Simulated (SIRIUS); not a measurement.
# YN: single point with PBE

The system is YN.

```
Y N
1.0
     3.35489    0.00000    0.00000
    -1.67744    2.90542    0.00000
     0.00000    0.00000    3.05272
Y N
1 1
Cartesian
  1.6775 0.9685 0.0000
  0.0000 1.9370 1.5264
```

The cell was built by a generator and needn't be a form met in nature.

| Item | Value |
| --- | --- |
| Program | SIRIUS 7.10.0 |
| Task | single point |
| Functional | PBE |
| Potentials or basis | PseudoDojo 0.4.1 PBE standard (scalar relativistic) |
| Cutoff | 1152 eV |
| Density cutoff | 4606 eV |
| k mesh | 9 × 9 × 9 |
| Occupations | fermi-dirac, width 0.05 eV |
| Spin | no spin polarisation |
| Libxc names | ["XC_GGA_X_PBE", "XC_GGA_C_PBE"] |
| Energy tol | 1e-08 Ha |
| Density tol | 1e-06 |
| Mixer | anderson |
| Mixing beta | 0.7 |
| Max scf | 100 |
| Radial cutoff for the potentials' integrals | 6.5 bohr |

```
Pressure               : 0.0 GPa
Band gap on the k mesh : 0.11 eV
```

It took 2.3 min on 1 thread of Arm Neoverse V2, on a shared host, peak memory 0.92 GiB.

Caveat: an odd mesh through Γ misses points on the zone boundary, where band edges often lie.
